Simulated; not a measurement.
I-127 nuclear quadrupole resonance in CeI4O12

Cell: a COD entry, its atoms then relaxed with PBE in this cell.

Space group P4_2/n:1 (No. 86); a = 9.9000, c = 5.3200 Å.

```
site  Wyckoff  site symmetry       x       y       z
  Ce       2b           -4..  0.0000  0.0000  0.5000
   I       8g              1  0.2764  0.9967  0.0344
 O11       8g              1  0.1956  0.9119  0.3032
 O19       8g              1  0.1527  0.9228  0.8079
 O27       8g              1  0.4124  0.8761  0.9893
```

One atom of each set is listed.

Computed with an electronic-structure code: DFT, r2SCAN, plane waves and PAW, scalar-relativistic, 500 eV cutoff, Γ-centred 2×2×4 k-points, Fermi–Dirac smearing 0.02 eV.

I-127: I = 5/2, Q = -688.2 mb (year-2017 value). Static lattice, zero field.

(1) Predict the zero-field I-127 lines of each site.

Results:

(1) For I = 5/2 and η = 0 the lines are 3|C_Q|/20 and twice that; η pulls their ratio below 2.

| site | atoms | V_zz (10²¹ V/m²) | C_Q (MHz) | η | line frequencies (MHz) |
| --- | --- | --- | --- | --- | --- |
| I | 8 | -53.5 | 890 | 0.28 | 144.9, 263.0 |

At I V_zz stands upright on the plane through its three neighbours (within 7°).

The largest force is 0.9 eV/Å, so the atoms aren't at the calculated equilibrium and relaxing them would move these values. Without spin–orbit coupling the gradients at and beside I can be off by some per cent, at some sites by more. With these PAW files V_zz is typically within 2 to 3 % of all-electron values, but misses above 10 % occur on I. The database positions were far from equilibrium, so the relaxed structure may not be the compound's real one.

Hardware: 1 thread of Arm Neoverse V2 (aarch64; 8 cores open to the job, memory cap 3.0 GiB, no GPU), a shared host with a load of 0.7 a core. Wall time 8.5 min, CPU time 8.5 min, peak memory 2.1 GiB.
